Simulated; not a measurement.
Runs of the program on TePt. The structure is cubic, space group F-43m (No. 216). Conventional cell: a = 6.490 Å, b = 6.490 Å, c = 6.490 Å, α = 90.00°, β = 90.00°, γ = 90.00°. Pt (site symmetry -43m) is surrounded by 4 Te at 2.81 Å. Te (site symmetry -43m) is surrounded by 4 Pt at 2.81 Å. Measurements of this composition are mostly on another form, of space group No. 166.

```csv
level,spin,U,k mesh,cutoff (eV),smearing,hubbard projectors,double counting,gap on the mesh (eV),pressure (GPa),moment (μB)
r2SCAN+U,"collinear, ferromagnetic start",Pt d U = 5 eV,5 × 5 × 5,500,gaussian 0.05 eV,ortho-atomic (the default),fll (the default),none,-12.0,0.19
PBEsol+U,off,Pt d U = 6 eV,5 × 5 × 5,420,gaussian 0.05 eV,ortho-atomic (the default),fll (the default),none,-12.4,-
PBE,off,-,7 × 7 × 7,420,fermi-dirac 0.05 eV,-,-,none,(b),-
PBEsol+U,"collinear, random start",Pt d U = 7 eV,5 × 5 × 5,420,gaussian 0.05 eV,ortho-atomic (the default),fll (the default),none,(a),0.00
```

Alike in all rows: task single point; potentials or basis built-in PAW; cell as given.

Fill in the values left out.

(a) -12.2; (b) -10.5.

Caveats: the PAW data sets come from PBE, with cores solved anew for the run's functional, which leaves a small shift of forces and pressure (some runs); the U is typed as a test and isn't derived for this compound (some runs); the magnetic or orbital state may not be the lowest (some runs); U without spin polarisation on a metal has little footing (some runs).

A k mesh can miss the band edges, and the runs leave out spin-orbit coupling on Pt, Te.

A gap of «none» marks a metal or a gap under the smearing width.

Not every run made on this cell is shown here.

Wall-clock times with 2 atoms in the input: PBE single point, 2.1 s on one thread of Intel Xeon at 2.3 GHz; PBEsol+U single point (2 runs), 2.5 to 6.4 s each on 2 threads of Arm Neoverse V1; r2SCAN+U single point, 14 s on 2 threads of Arm Neoverse V1. Launch command of the longest: `dft run input.yaml --threads 2 --pin off --max-ram 5632MiB --backend cpu --events-out ev --progress --plain --runs-dir out`. The times give a sense of scale, and aren't a controlled comparison. The hosts were shared, so the times are rough. The program was a development build.
